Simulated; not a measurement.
Level of theory: DFT PBE, scalar-relativistic, plane waves, PAW. Settings: cutoff 420 eV, Γ-centred meshes spaced at most about 0.3 Å⁻¹, and about 0.25 Å⁻¹ or finer for metals (2π included), Gaussian smearing. Spin is collinear.

All energies are static (0 K, no zero-point motion).

Two relaxed structures of CsLiCr2Te2S3:

A. (parallel moments up to 2.8 μB)

```
Cs Li Cr Te S
1.0
     7.05684    0.00000    0.00000
     0.00000    3.98059    0.00000
    -2.67333    0.00000    8.68168
Cs Li Cr Te S
1 1 2 2 3
Cartesian
  -0.4619 0.0000 3.2735
  3.9900 1.9903 6.8483
  -1.6370 0.0000 8.2142
  1.5865 1.9903 8.4356
  3.1793 0.0000 1.3257
  1.9223 0.0000 6.5020
  4.3382 0.0000 5.9471
  -0.4797 1.9903 7.3275
  6.6521 1.9903 0.4651
```

B. (parallel moments up to 2.7 μB)

```
Cs Li Cr Te S
1.0
     3.67471    0.00000    0.00000
     0.00037    6.25849    0.00000
     0.09218    0.02315   18.87838
Cs Li Cr Te S
2 2 4 4 6
Cartesian
  0.0823 6.2512 11.5090
  1.9192 3.1167 12.0325
  1.9196 5.2355 18.6054
  3.7568 2.1195 18.5976
  3.6647 0.0074 2.5397
  1.8277 3.1339 2.5412
  0.0822 4.2087 15.6875
  1.9194 1.0668 15.7333
  0.0806 3.7421 8.7352
  1.9186 1.4310 8.5820
  1.8277 5.2417 4.2999
  3.6651 2.1111 4.3012
  3.7570 6.2780 16.9987
  1.9195 3.1789 16.9767
  3.6652 4.1707 1.3571
  1.8275 1.0441 1.3517
  1.9198 5.2791 14.4405
  0.0821 2.0708 14.4945
```

Question: Which form is favoured at zero pressure, and by what margin per atom?

Answer: B is lower, by 29 meV/atom. A has space group Pm (No. 6), 27.1 Å³/atom and a gap of 0.46 eV on its mesh; B has space group P1 (No. 1), 24.1 Å³/atom and no gap. Counting S or Te atoms around Cr, Cs and Li (for each partner element, those within 1.25 times its shortest distance or 1.15 times the sum of covalent radii, where it is the nearest in units of that sum or under 1.3; a plus sign parts groups by distance over the sum of covalent radii; a slash parts the counts of unlike sites), A has Cs 6, Li 6, Cr 6 and B has Cs 6/6+1, Li 6, Cr 6. B holds Te–Te chains (shortest 2.96 Å); in A the shortest Te–Te distance is 3.78 Å. Origin: A, invented; B, invented, then shaken at random and relaxed again.

The k mesh leaves some 4 meV/atom of noise in the energy of each metallic cell. No dispersion correction is applied, so the spacing and binding between layers, chains or molecules are poorly described (P1), and this can change margins and order among such cells. These runs have no spin–orbit coupling, which can matter for Te. Kohn–Sham gaps at this level usually fall short of measured ones. The missing spin–orbit coupling can work the other way here. No Hubbard U is applied to the 3d shell of Cr. Another magnetic order may lie lower. Cells relaxed within their symmetry can be saddle points.
